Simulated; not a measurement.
Equation of state of niobium, hcp

Computed with an electronic-structure code, DFT, BLYP, plane waves (420 eV) with PAW, scalar-relativistic. The PAW files were generated under PBE, with cores re-solved for the functional.

The cell is scaled uniformly from the relaxed one, with fractional coordinates and shape fixed. Energies are extrapolated to zero smearing, pressures are those at the given smearing. Magnetic state: spin not included.

| V (Å³/atom) | E − E₀ (meV/atom) | P (GPa) |
| --- | --- | --- |
| 17.111 | 152.7 | 23.94 |
| 17.889 | 61.8 | 14.29 |
| 18.667 | 13.5 | 6.39 |
| 19.445 | 0.0 | -0.11 |
| 20.222 | 15.2 | -5.45 |
| 21.000 | 54.0 | -9.83 |
| 21.778 | 112.0 | -13.43 |

Question: Fit a third-order Birch-Murnaghan equation.

Answer: V₀ = 19.40 Å³/atom, B₀ = 148 GPa, B₀′ = 3.9.

Run times: 7 timed runs behind this (BLYP equation of state; inputs of 2 atoms) needed 1.5 to 2.2 s of wall time each (median 1.6 s), on 2 threads of Arm Neoverse V1. The hosts were shared, so the times are rough. The program was a development build.
